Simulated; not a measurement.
This input for BiRh (zincblende structure) was spoiled on purpose:

```yaml
crystal:
  lattice:
    - [0.0, 3.0227889908, 3.0227889908]
    - [3.0227889908, 0.0, 3.0227889908]
    - [3.0227889908, 3.0227889908, 0.0]
  atoms:
    - { symbol: Rh, position: [0.0, 0.0, 0.0] }
    - { symbol: Bi, position: [0.25, 0.25, 0.25] }
basis:
  ecutwfc: 500
  ecutrho_ratio: 0
kpoints:
  mp_grid: { grid: [10, 10, 10] }
hamiltonian:
  xc: r2scan
scf:
  occupations: { method: gaussian, width: 0.05 }
  max_iter: 75
output:
  forces: true
  stress: true
```

Launched as:
```sh
dft run input.yaml --threads 2 --pin off --max-ram 2662MiB --backend cpu --events-out ev --progress --plain --runs-dir out
```

Problem. What is wrong with it?

Solution. A density cutoff under the waves'. Against the sound input: basis.ecutrho_ratio: 4 → 0 (the cap on iterations is only a precaution).

What the program printed:

```
Error: invalid value for `basis.ecutrho_ratio`: must be in [1, 1024]; got 0
```

The input was refused before any iteration. Run time: 0.16 s on 2 threads of Arm Neoverse V1, with other jobs on the host, peak memory 0.087 GiB. The run before the change (r²SCAN, 500 eV, 10×10×10 mesh) gave:

| run | P (GPa) | gap on the mesh (eV) | cell moment (μB) | largest force component (eV/Å) |
| --- | --- | --- | --- | --- |
| sound | 0.0 | metal | – | 0.000 |

The start was a prototype's sites filled with these elements. The Crystallography Open Database lists the compound in space group P63/mmc, so this is a trial structure.
